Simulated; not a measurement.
input.yaml:

```yaml
crystal:
  lattice:
    - [-2.2271207099, 2.2271207099, 2.2271207099]
    - [2.2271207099, -2.2271207099, 2.2271207099]
    - [2.2271207099, 2.2271207099, -2.2271207099]
  atoms:
    - { symbol: Eu, position: [0.0, 0.0, 0.0], spin: 8.0 }
basis:
  ecutwfc: 500
  ecutrho_ratio: 4
kpoints:
  mp_grid: { grid: [14, 14, 14] }
  band_path:
    path:
      - [[0.0, 0.0, 0.0], [0.5, -0.5, 0.5], [0.0, 0.0, 0.5], [0.0, 0.0, 0.0], [0.25, 0.25, 0.25], [0.5, -0.5, 0.5]]
      - [[0.25, 0.25, 0.25], [0.0, 0.0, 0.5]]
    npoints: 14
hamiltonian:
  xc: r2scan
scf:
  occupations: { method: gaussian, width: 0.05 }
  n_extra_bands: 15
output:
  forces: true
  stress: true
  eigenvalues: true
  populations: true
  hubbard: { sites: [{ species: Eu, l: f }] }
  dos: { projected: true, de: 0.02, nscf_kmesh: { grid: [21, 21, 21] } }
  bader: false
magnetization:
  spin_polarized: true
checkpoint:
  read: start.run
```

The folder start.run holds the converged state of an earlier run on the same cell; the run starts from that state's density and uses only the symmetry operations that the state has.

Task: Before reading the output: what should come out?

Result: Pressure 0.0 GPa, gap on the mesh zero (metallic), site spin moments Eu 7.27 μB (r²SCAN, scalar-relativistic).

What the program printed, in part:

```
Eu: projections on atomic orbitals take those of the free atom [Kr 4d10] 4f7 5s2 5p6 5d0 6s2, of charge +0.00 (hamiltonian.pseudopotentials.projection_atoms); the dataset's partial waves leave at most 1.0e-3 of an orbital's norm unspanned inside its sphere
scf.n_extra_bands = 15 over 9 filled bands (N_el = 17.0): the run solves 24 bands
Pseudopotentials: kind: paw
Pseudopotential: Eu, paw, valence charge 17, recommended cutoff 500 eV (meta_gga), Eu.paw
Crystal: 1 atoms, lattice volume = 44.187 Å³
Basis set: ecut = 500 eV, 1061 PW (Γ), exchange–correlation on 120×120×120 points (64 copies of the dense FFT grid, shifted against one another)
Bands: 24, of which v1, the nominal top of the filled ones, is band 9 counted from 1 (8 counted from 0)
Symmetry: 48 space group operations
Space group: Im-3m (ITA 229), of the structure as read, at distance tolerance 3.5e-5 Å
Magnetic group: BNS 229.140 (UNI 1642), of the structure as read, at distance tolerance 3.5e-5 Å
k-points: 104 of 2744
Initial density: read from a saved state, or passed on in memory by an earlier SCF of this step, an earlier step, the calling program or the single point that the run made first
Stability of the state it starts from, as read at its close in the collinear treatment: not read, because the mixer in use, unlike msr1, does not test its closes by its own steps (another_mixer); its run was given moments
Starting moments: Σ|m| = 8 μB on 1 of 1 site; this step starts from the density that it was given
Initial wavefunctions: pseudopotential atomic-orbital guess
Functional: x = r2scan, c = r2scan; τ floored in thin density (d = 2e-4 eV/Å³)
iter 1 solved again at ethr=2.70e-8 eV; its pass at ethr=3.10e-3 eV (dr2=4.59e-6 eV) is discarded
```

SCF trace (energy estimate counted from the last row):
| iteration | ΔE (eV) | density residual (eV) | M (μB) |
| --- | --- | --- | --- |
| 1 | 1.0e-06 | 3.22e-9 | 7.780 |
| 2 | 0.000 | 1.25e-10 | 7.780 |

```
SCF 1 converged in 2 iterations: F = -8780.168642 eV  dr2 = 1.25e-10
NSCF: frozen V_eff on 86 k-points
NSCF: frozen V_eff on 286 k-points
SCF converged after 2 iterations
Magnetization: 7.7798 μB (12.3899 up, 4.6101 down)
Absolute magnetization: 7.7798 μB (∫|ρ↑−ρ↓|, with the PAW one-centre terms)
Per-site moments (μB) at R_I (Å): [(7.27490, 1.59121)]
Free energy (F): -8780.168642 eV
E sigma→0 (E₀):  -8780.167618 eV
Entropy (-TS):   -0.002048 eV (-2.048 meV/atom)
Fermi energy:    8.651590 eV
--- Forces (eV/Å), atoms counted from 1 ---
  atom   1  Eu     0.00000000     0.00000000     0.00000000
--- Stress (GPa, compression-positive) ---
        0.001313       0.000000       0.000000
        0.000000       0.001313       0.000000
        0.000000       0.000000       0.001313
  P = ⅓ Tr σ = 0.0013 GPa (0.013 kbar)
--- Band table (eV; the first three rows and the last of 208) ---
  k-point 0 ↑: bands = ["-34.4656", "-12.4554", "-12.4554", "-12.4554", "3.8128", "7.9666", "7.9666", "7.9666", "8.0741", "8.0741", "8.0741", "8.1048", "10.6567", "10.6567", "10.6567", "12.1654", "12.1654", "18.0681", "18.0681", "18.0681", "23.8549", "23.8549", "24.9119", "24.9119"]
  k-point 1 ↑: bands = ["-34.4641", "-12.4758", "-12.4616", "-12.4555", "3.9308", "7.9655", "7.9682", "7.9705", "8.0684", "8.0711", "8.0713", "8.0965", "10.5627", "10.6072", "10.7799", "12.0279", "12.1696", "18.1811", "18.2934", "18.4002", "22.7298", "23.2268", "24.6968", "24.9699"]
  k-point 2 ↑: bands = ["-34.4600", "-12.5322", "-12.4789", "-12.4560", "4.2727", "7.9625", "7.9712", "7.9826", "8.0536", "8.0544", "8.0652", "8.0865", "10.3176", "10.3737", "11.1388", "11.8491", "12.1930", "18.3987", "18.9282", "19.0715", "21.5536", "22.0842", "24.0125", "25.1489"]
  k-point 103 ↓: bands = ["-30.6096", "-9.9792", "-9.9792", "-9.9792", "8.8017", "8.8017", "13.6471", "13.6471", "13.6471", "14.1621", "14.6005", "14.6005", "14.6005", "15.6066", "15.6066", "15.6066", "15.7837", "15.7837", "15.7837", "18.9270", "24.1120", "24.1120", "25.5314", "31.0418"]
--- Löwdin populations: 1 site ---
  site symbol       q [e]    m [muB]
     0     Eu     16.9471     7.7429
--- Occupation matrices: 1 shell (Löwdin-built; ε = 2.00e-2, provisional) ---
  Eu0 f_4F up     Tr n = 6.8868  λ = 0.972 0.972 0.972 0.992 0.992 0.992 0.995
  Eu0 f_4F dn     Tr n = 0.0017  λ = 0.000 0.000 0.000 0.000 0.000 0.000 0.000
```

It took about 50 core-seconds on a shared host.

Without a U the 4f levels of Eu lie too near the Fermi level, so their share of the states there, and what hangs on it, is overstated. Scalar-relativistic only: spin–orbit splittings of the heavy atoms' levels are missing. The run wasn't fully tested for a lower electronic state. Site moments are of spin, integrated over atomic spheres.
